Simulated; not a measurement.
# AlP: Wannier runs under varied settings

Which of these Wannier inputs for AlP end well? Each is run as it stands.

The COD entry's cell or inner coordinates are ideal or old and differ from later refinements, so a difference from it is no clean test against experiment.

Program: an electronic-structure code. Level of theory: plane waves, PAW; the settings change from run to run, as each input shows. These are calculated values, not measurements.

1 further run of the same task is left out (it didn't finish). Runs told in other sessions of the task aren't counted.

## (1) The starting structure

It takes space group F-43m (No. 216, cubic). The conventional cell has a = 5.479 Å, b = 5.479 Å, c = 5.479 Å, α = 90.00°, β = 90.00°, γ = 90.00°. Al (site symmetry -43m) has 4 P at 2.37 Å in its first shell of neighbours. P (site symmetry -43m) is surrounded by 4 Al at 2.37 Å.

Structure file:

```cif
data_structure
_symmetry_space_group_name_H-M 'F-43m'
_symmetry_Int_Tables_number 216
_cell_length_a 5.4785
_cell_length_b 5.4785
_cell_length_c 5.4785
_cell_angle_alpha 90.000
_cell_angle_beta 90.000
_cell_angle_gamma 90.000
_cell_volume 164.43
loop_
_atom_site_label
_atom_site_type_symbol
_atom_site_symmetry_multiplicity
_atom_site_Wyckoff_symbol
_atom_site_fract_x
_atom_site_fract_y
_atom_site_fract_z
_atom_site_occupancy
Al1 Al 4 a 0.00000 0.00000 0.00000 1
P1 P 4 d 0.25000 0.25000 0.75000 1
```

The cell was relaxed beforehand with r2SCAN; those runs aren't shown.

## (2) Input 1

input.yaml

```yaml
crystal:
  lattice:
    - [0.0, 2.7392607946, 2.7392607946]
    - [2.7392607946, 0.0, 2.7392607946]
    - [2.7392607946, 2.7392607946, 0.0]
  atoms:
    - { symbol: Al, position: [0.0, 0.0, 0.0] }
    - { symbol: P, position: [0.25, 0.25, 0.25] }
kpoints:
  mp_grid: { grid: [6, 6, 6] }
  band_path:
    path:
      - [[0.0, 0.0, 0.0], [-0.5, -0.5, -1.171879795844e-33], [-0.375, -0.375, 0.25]]
      - [[-0.375, 2.113361956387e-17, 0.375], [0.0, 0.0, 0.0], [-2.044936483295e-18, -2.044936483295e-18, 0.5], [-0.5, -0.25, 0.25], [-0.5, -0.5, -1.171879795844e-33]]
    npoints: 10
hamiltonian:
  xc: pbe
scf:
  occupations: { method: fixed }
  n_extra_bands: 6
output:
  forces: false
  stress: false
  eigenvalues: true
  wannier:
    kmesh: [6, 6, 6]
    projections: [{ species: P, l: p, shell: 3 }]
    minimise: true
    write_hr: true
    conv_tol: 1.0e-08
    max_iter: 3
```

Launch:

```sh
> dft run input.yaml --threads 4 --pin off --max-ram 3686MiB --backend cpu --events-out ev --progress --plain --runs-dir out
```

The log of the run:

```text
Error: invalid value for `output.wannier.max_iter`: must be ≥ 5; got 3
```

It took 0.04 s on 4 threads of Arm Neoverse V2, shared host; peak memory 0.071 GiB.

Refused before any calculation. The last message names the cause.

## (3) Input 2

Changes to input.yaml since step 2:

```diff
@@ -26,3 +26,3 @@
     kmesh: [6, 6, 6]
-    projections: [{ species: P, l: p, shell: 3 }]
+    projections: [{ species: Al, l: s, shell: 3 }, { species: P, l: p, shell: 3 }]
     minimise: true
@@ -30,2 +30,3 @@
     conv_tol: 1.0e-08
-    max_iter: 3
+    max_iter: 8
+    disentanglement: { window: [-5.05, 18.55], frozen_window: [-0.05, 7.35] }
```

Launch:

```sh
> dft run input.yaml --threads 4 --pin off --max-ram 3686MiB --backend cpu --events-out ev --progress --plain --runs-dir out
```

The log of the run:

```text
Warning: RAYON_NUM_THREADS=4 ignored (pool sized by the plan → 4); use --threads N
scf.n_extra_bands = 6 over 4 filled bands (N_el = 8.0): the run solves 10 bands
Engine: dft, aarch64-unknown-linux-gnu
Pseudopotentials: kind: paw
Pseudopotential: Al, paw, valence charge 3, recommended cutoff 420 eV (normal), Al.paw
Pseudopotential: P, paw, valence charge 5, recommended cutoff 420 eV (normal), P.paw
Functional definition: PBE
  parameter kappa = 0.804
  parameter beta = 0.06672455060314922
  exchange = pbe_x(kappa = kappa, mu = beta*pi^2/3)
  correlation = pbe_c(beta = beta)
Crystal: 2 atoms, lattice volume = 41.108 Å³
Basis set: ecut = 420 eV, 821 PW (Γ)
Bands: 10, of which v1, the nominal top of the filled ones, is band 4 counted from 1 (3 counted from 0)
Symmetry: 24 space group operations
Space group: F-43m (ITA 216), of the structure as read, at distance tolerance 3.5e-5 Å
k-points: 16 of 216 (time reversal used)
Non-local potential: Al, projectors of the file, l = 0: 2, l = 1: 2, l = 2: 1
Non-local potential: P, projectors of the file, l = 0: 2, l = 1: 2, l = 2: 2
PAW form: soft (Blöchl's): semilocal exchange-correlation on the pseudo side does not see the compensation charge
PAW one-centre angular grid: Al, 110 points (default); XC on 64 Gauss nodes
PAW one-centre angular grid: P, 110 points (default); XC on 64 Gauss nodes
Initial density: superposition of atomic densities (neutral atoms: chi_scale 0, normalization atom), corrected by the library's trained network
Initial wavefunctions: pseudopotential atomic-orbital guess
Functional: x = pbe(κ = 0.804, μ = 0.2195149727645171), c = pbe(β = 0.06672455060314922)
SCF iter   1: F=—  HF=-1294.433177 eV  |F-HF|=—  |Δ(HF+E_count)|=         —  Δρ=1.07e-3  dr2=7.56e-4  ethr=1.77e-3  ⟨swp⟩=5.4  Hψ=1034  notcnv=0  defer=60
preconditioner: auto → none  [insulator: Δε(μ)=1.586 eV  Ē_g=11.443 eV  n_scr=8 (ndim 8)  ℏωp=16.4 eV  f_vac=0.000  ε∞_Penn≈3.0]
SCF iter   2: F=—  HF=-1294.432941 eV  |F-HF|=—  |Δ(HF+E_count)|=   2.36e-4  Δρ=3.43e-4  dr2=3.75e-5  ethr=9.46e-6  ⟨swp⟩=2.8  Hψ=387  notcnv=0  defer=63
SCF iter   3: F=—  HF=-1294.432992 eV  |F-HF|=—  |Δ(HF+E_count)|=   5.09e-5  Δρ=1.38e-4  dr2=4.63e-6  ethr=4.69e-7  ⟨swp⟩=2.1  Hψ=192  notcnv=0  defer=60
SCF iter   4: F=—  HF=-1294.433000 eV  |F-HF|=—  |Δ(HF+E_count)|=   8.27e-6  Δρ=2.79e-5  dr2=5.26e-7  ethr=5.79e-8  ⟨swp⟩=2.1  Hψ=196  notcnv=0  defer=62
iter 5 did not close the SCF: its close was put off for the readings that it lacked (scf_convergence_deferred on its scf_iter line)
SCF iter   5: F=-1294.433000 eV  HF=-1294.433000 eV  |F-HF|=1.20e-9  |Δ(HF+E_count)|=   2.05e-7  Δρ=1.81e-6  dr2=1.18e-9  ethr=6.58e-9  ⟨swp⟩=2.5  Hψ=191  notcnv=0  defer=61
SCF iter   6: F=-1294.433000 eV  HF=-1294.433000 eV  |F-HF|=4.29e-10  |Δ(HF+E_count)|=  9.86e-10  Δρ=1.23e-6  dr2=8.91e-10  ethr=1.47e-11  ⟨swp⟩=7.0  Hψ=1223  notcnv=0
SCF 1 converged in 6 iterations: F = -1294.433000 eV  dr2 = 8.91e-10
NSCF: frozen V_eff on 62 k-points
NSCF: frozen V_eff on 19 k-points
the Wannier pass solved 19 of the 216 points of its mesh, and has the states at the others by symmetry: states obtained by the crystal's operations at points that were solved too leave a residual of 1.96e-13 eV (read by the count's bands and the next), within 6.67e-6 eV
NSCF: frozen V_eff on 19 k-points
the Wannier pass solved 19 of the 216 points of its mesh, and has the states at the others by symmetry: states obtained by the crystal's operations at points that were solved too leave a residual of 2.53e-13 eV (read by the count's bands and the next), within 6.67e-6 eV
NSCF: frozen V_eff on 19 k-points
the Wannier pass solved 19 of the 216 points of its mesh, and has the states at the others by symmetry: states obtained by the crystal's operations at points that were solved too leave a residual of 2.53e-13 eV (read by the count's bands and the next), within 6.67e-6 eV
SCF converged after 6 iterations
Free energy (F): -1294.433000 eV
Harris-Foulkes:  -1294.433000 eV  (|F-HF|=4.29e-10)
Internal energy: -1294.433000 eV  (E = F + TS)
E sigma→0 (E₀):  -1294.433000 eV
Fermi energy:    4.951919 eV
--- Per-component energies (eV) ---
  E_band       = 4.290588
  E_kinetic    = 93.661364
  E_local      = -83.009665  (includes V_loc(G=0)·N_el)
  E_nonlocal   = 44.566966
  E_hartree    = 25.202261
  E_xc         = -101.480058
  E_vxc        = -89.983394  (∫ρ·V_xc dr)
  E_paw        = -1036.893921  (= ΣΔE_a)
  E_vpaw       = -11.349055  (= ΣTr[D̂ρ^β])
  E_aug_tail   = 0.000001  (compensation charges beyond the density's cutoff)
  E_ewald      = -236.479949
  E_smearing   = -0.000000  (= −TS)
  E_closure    = -0.000000  (closes the sum)
  Σ components = -1294.433000   (vs F -1294.433000, Δ=0.00e0)
--- Band table (eV; the first three rows and the last of 16) ---
  k-point 0: bands = ["-6.4904", "4.9519", "4.9519", "4.9519", "8.1721", "9.4982", "9.4982", "9.4982", "13.7301", "13.7301"]
  k-point 1: bands = ["-6.1911", "3.0902", "4.7124", "4.7124", "8.5321", "9.9274", "9.9274", "10.5588", "13.1062", "13.1062"]
  k-point 2: bands = ["-5.4130", "0.6484", "4.3446", "4.3446", "7.9681", "9.9851", "9.9851", "12.8307", "14.0246", "14.0246"]
  k-point 15: bands = ["-4.1487", "-0.0576", "2.0804", "2.3210", "8.2700", "9.2472", "12.5580", "12.8990", "16.1080", "16.7828"]
Wannier search: line search 1 of at most 8: gauge-dependent spread (as the search counts it) 1.0621558 Å², largest recent change 7.5e-1 Å² and fall left 3.9e-3 Å² against conv_tol 1.0e-8 Å², 0 stops escaped
WARN: <dir> by an estimate from the overlaps, the levels of the selected subspace lie 0.028 eV from the frozen bands on average, midway between mesh points. Up to 0.02 eV counts as a good interpolation. More projections, another frozen window or a finer output.wannier.kmesh can bring them closer
Error: MLWF gauge products (tight-binding model / AHC scan) refused: spread minimisation did not converge (8 line searches; its last line searches changed the spread by 3.9e-8 Å² at most; in the .spreads.toml file omega_d_ang2 is 5.621e-2 of an omega_total_ang2 of 1.246e1) — output.wannier.max_iter raises the budget of line searches: a rerun under a larger one that converges, or whose omega_d_ang2 + omega_od_ang2 ends lower by much more than its last changes, shows that the search was still descending; failing that, if its last changes of the spread are small and the .spreads.toml file's omega_d_ang2 is a small part of its omega_total_ang2, the search rests on a plateau: set output.wannier.conv_tol a little above those changes (a looser conv_tol leaves a stop farther from its stationary point); if not, a looser conv_tol would pass a gauge far from the minimum: give the search better projections (output.wannier.projections); and output.wannier.stability_check: false runs the plain line search, which can converge where this search ran out of line searches, and checks no stop that it reaches
```

It took 1.4 s on 4 threads of Arm Neoverse V2, shared host; peak memory 0.3 GiB.

The run did not converge. The last message names the cause.

## (4) Summary

```tsv
input	settings	ended	fault	time
1	PBE, 3 functions, 6×6×6	refused	see the message	0.04 s
2	PBE, 4 functions, 6×6×6, window -5.05 to 18.55 eV, frozen -0.05 to 7.35 eV	not converged	see the message	1.4 s
```

**Reading.** 1 refused, 1 not converged. No run passed without a fault or warning, so no result is quoted.
